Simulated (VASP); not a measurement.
A run of VASP 6.6.1:

Contents of INCAR:

```
PREC = Accurate ; ENCUT = 520
EDIFF = 1E-6 ; ISMEAR = 0
SIGMA = 0.1 ; LREAL = False
LASPH = True ; NELM = 100
ALGO = Normal ; ISIF = 2
LWAVE = False ; LCHARG = False
GGA = PE ; NBANDS = 28
```

The input KPOINTS:

```
Automatic mesh
0
Gamma
  6 6 4
```

Contents of POSCAR:

```
AlP3
1.0
    4.6576927568      0.0000000000      0.0000000000
   -2.3288463784      4.0336802504      0.0000000000
    0.0000000000      0.0000000000      7.1332775008
Al P
2 6
Direct
    0.0000000000      0.0000000000      0.0000000000
    0.0000000000      0.0000000000      0.5000000000
    0.3801155425      0.0000000000      0.2500000000
    0.3801155425      0.3801155425      0.7500000000
    0.0000000000      0.3801155425      0.2500000000
    0.6198844575      0.0000000000      0.7500000000
    0.6198844575      0.6198844575      0.2500000000
    0.0000000000      0.6198844575      0.7500000000
```

Potentials or basis: VASP PAW PBE potentials, release 64 (Al, P).

Run with:

```bash
$ cat potpaw_PBE.64/Al/POTCAR potpaw_PBE.64/P/POTCAR > POTCAR
$ mpirun -np 1 vasp_std > vasp.out
```

Hardware: 1 thread of Intel(R) Xeon(R) Platinum 8488C (Sapphire Rapids), on a shared host.

Problem. Estimate the wall time of this run.

Solution. Run time: 44 s on 1 thread of Intel(R) Xeon(R) Platinum 8488C (Sapphire Rapids) (shared host), peak memory 0.27 GiB. Counts: scf iterations 14, k points 21.
